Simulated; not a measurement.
Computed with an electronic-structure code, DFT PBE, scalar-relativistic, plane waves, PAW. Settings: cutoff 420 eV, Γ-centred meshes spaced at most about 0.3 Å⁻¹, and about 0.25 Å⁻¹ or finer for metals (2π included), Gaussian smearing. Spin is collinear.

All energies are static (0 K, no zero-point motion).

Two relaxed structures of ZrNbTe₃:

A. (parallel moments up to 3.2 μB, with smaller opposite ones on Te)

```yaml
crystal:
  lattice:
    - [5.53837, 0.00000, 0.00000]
    - [0.00000, 5.53837, 0.00000]
    - [0.00000, 0.00000, 5.53837]
  atoms:
    - { symbol: Zr, position: [0.50000, 0.50000, 0.50000] }
    - { symbol: Nb, position: [0.00000, 0.00000, 0.00000] }
    - { symbol: Te, position: [0.50000, 0.00000, 0.50000] }
    - { symbol: Te, position: [0.50000, 0.50000, 0.00000] }
    - { symbol: Te, position: [0.00000, 0.50000, 0.50000] }
```

B. (parallel moments up to 1.7 μB)

```yaml
crystal:
  lattice:
    - [5.17522, 0.00000, 0.00000]
    - [0.00000, 5.17522, 0.00000]
    - [0.00000, 0.00000, 7.29310]
  atoms:
    - { symbol: Zr, position: [0.50000, 0.50000, 0.29246] }
    - { symbol: Nb, position: [0.00000, 0.00000, 0.27904] }
    - { symbol: Te, position: [0.50000, 0.50000, 0.93391] }
    - { symbol: Te, position: [0.50000, 0.00000, 0.45949] }
    - { symbol: Te, position: [0.00000, 0.50000, 0.45949] }
```

Task: Which would you expect to be lower, and how large is the difference?

Result: B is lower, by 0.56 eV/atom. A has the cubic perovskite type, space group Pm-3m (No. 221), 34.0 Å³/atom and no gap on its mesh; B has space group P4mm (No. 99), 39.1 Å³/atom and no gap. Counting Te atoms around Nb and Zr (those within 1.25 times the shortest such distance or 1.15 times the sum of covalent radii; a plus sign parts nearer from farther groups; the shortest distance is added where it is long for a bond), A has Zr 6, Nb 12 from 3.9 Å and B has Zr 1+4, Nb 4. In A, Zr has 6 Te at 2.77 Å; Nb is surrounded by 12 Te at 3.92 Å; around Te lie 2 Zr at 2.77 Å, 4 Nb at 3.92 Å and 8 Te at 3.92 Å. In B, around Zr lie 1 Te at 2.61 Å, 4 Te at 2.86 Å and 4 Nb at 3.66 Å; around Nb lie 4 Te at 2.90 Å and 4 Zr at 3.66 Å; around Te on a site of symmetry 4mm lies 1 Zr at 2.61 Å; 1 more site not described. Both come from invented guesses.

Weakly bound directions are ill-defined at this level, which has no dispersion term (P4mm), and this can change margins and order among such cells. Spin–orbit coupling, which can matter for Te, is left out. Another magnetic order may lie lower. Cells relaxed within their symmetry can be saddle points.
